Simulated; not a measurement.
Below is a relaxed structure of IrO2. The cell was found from a structure generator's guess, not taken from experiment.

All numbers below come from DFT PBE, scalar-relativistic, plane waves, PAW. Cutoff 420 eV, Γ-centred mesh, Gaussian smearing, no spin polarisation.

The sheet is periodic along a and b; c holds vacuum.

```
Ir O
1.0
     2.94563    0.00000    0.00000
     0.00000    2.94563    0.00000
     0.00000    0.00000   32.16794
Ir O
1 2
Cartesian
  0.0000 0.0000 9.5000
  0.0000 0.0000 11.2118
  0.0000 0.0000 7.7882
```

Formation energies are uncorrected and refer to the elements' standard structures at the same level (O₂ as a molecule).

Problem. What layer group does it have?

Solution. p4/mmm (No. 61). In-plane cell: a = 2.946 Å, b = 2.946 Å, γ = 90.0°, thickness 3.42 Å between the outermost nuclei. Ir at height 1.71 Å has 2 O at 1.71 Å; O at height 3.42 Å has 1 Ir at 1.71 Å.

Problem. How far does it lie from the elements in energy?

Solution. −0.10 eV/atom. A negative formation energy is needed for stability but isn't enough: competing phases decide.

Problem. Is it a metal?

Solution. Yes, bands cross the Fermi level on the 16×16×1 mesh.

The last run used a 16×16×1 mesh for its 3-atom cell and Gaussian smearing of 0.10 eV. These runs have no spin–orbit coupling, which can matter for Ir. An odd number of electrons in the primitive cell allows no gap without spin; a larger cell or a magnetic state could open one. Symmetry constrained the relaxation, so the result can be a saddle point.

Wall time of the runs with 3 atoms in the input, where recorded: PBE single point, 17 s; PBE cell relaxation (2 runs), 58 to 96 s each. They ran on one thread of Arm Neoverse V2. Launch command: `dft run input.yaml --threads 1 --pin off --max-ram 2048MiB --backend cpu --events-out ev --progress --plain --runs-dir out`. This isn't a like-for-like benchmark. The hosts were shared, and the program was a development build.
